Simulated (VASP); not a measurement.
# C₂H₃F₃: convergence, constrained molecular dynamics

C₂H₃F₃, molecule in box, 8 atoms in the cell. PBE, constrained or biased molecular dynamics; PAW potentials F, C, H (PBE set). VASP 6.6.1.

Wanted: energy drift within 1 meV/atom/ps; energy fluctuation within 1 meV/atom.

Held coordinates: all bonds to hydrogen; Force field (from an earlier run): trained on the fly.

POSCAR:
```
H3C2F3
   1.00000000000000
     8.5000000000000000    0.0000000000000000    0.0000000000000000
     0.0000000000000000    9.0000000000000000    0.0000000000000000
     0.0000000000000000    0.0000000000000000    9.0000000000000000
  F               C               H
     3     2     3
Direct
     0.3873346221015995    0.4644206755872026    0.6593855723379045
     0.5789201149845498    0.3366719588251475    0.4310123488354272
     0.6136644632166001    0.5654375694359305    0.3412630082354323
     0.5007778461186180    0.5431949895561677    0.5784600973319532
     0.5134504002985648    0.4767631167118530    0.4241506766059097
     0.6146211016950009    0.5345418757877957    0.6361255916496035
     0.4636508985918849    0.6600926580234329    0.5705993241732625
     0.4001217229931819    0.4677771560724738    0.3652478108305096
```

## Time step (fs)

| Time step (fs) | Energy drift (meV/atom/ps) | Energy fluctuation (meV/atom) | Time (s) |
|---|---|---|---|
| 4 | 0.0 | 0.9 | 3.7 |
| 3 | 0.0 | 0.4 | 4.1 |
| 2 | 0.0 | 0.1 | 5.9 |
| 1.5 | 0.0 | 0.1 | 8.4 |
| 1 | 0.0 | 0.0 | 11 |
| 0.5 (reference) | 0.0 | 0.0 | 23 |

Chosen: 3, the loosest value from which every tighter one stays within half of the tolerance.

## All choices together

| Input | Energy drift (meV/atom/ps) | Energy fluctuation (meV/atom) | Time (s) |
|---|---|---|---|
| no constraints at a long step (naive) | no result | no result | 1.0 |
| chosen settings | 0.0 | 0.4 | 4.1 |
| reference settings throughout | 0.0 | 0.0 | 23 |

The tolerance is met.

## The input

INCAR:
```
PREC = Normal
ENCUT = 400
ISYM = 0
ISMEAR = 0
SIGMA = 0.05
LWAVE = False
LCHARG = False
ML_LMLFF = True
ML_MODE = run
NWRITE = 0
IBRION = 0
ISIF = 2
TEBEG = 300
POTIM = 3.0
RANDOM_SEED = 760678 0 0
MDALGO = 1
ANDERSEN_PROB = 0.0
SHAKETOL = 1E-6
NSW = 3330
ML_OUTBLOCK = 10
```

KPOINTS:
```
k-points
0
Gamma
  1 1 1
```

ICONST:
```
R 4 6 0
R 4 7 0
R 5 8 0
```

Commands:
```
cat potpaw_PBE.64/F/POTCAR potpaw_PBE.64/C/POTCAR potpaw_PBE.64/H/POTCAR > POTCAR
cp ../ML_FF ML_FF
cp ../POSCAR.min POSCAR
mpirun -np 4 vasp_gam > vasp.out
```

Limits: ML_FF is the force field of an earlier training run on this subject; POSCAR.min is its relaxed minimum; no thermostat acts, so the chosen run averages 186 K and not 300 K; forces come from a force field fitted to DFT on this subject alone.

The chosen input took VASP 6.6.1 4.1 s on 4 cores (Intel Xeon 6975P-C (Granite Rapids)), a shared host.
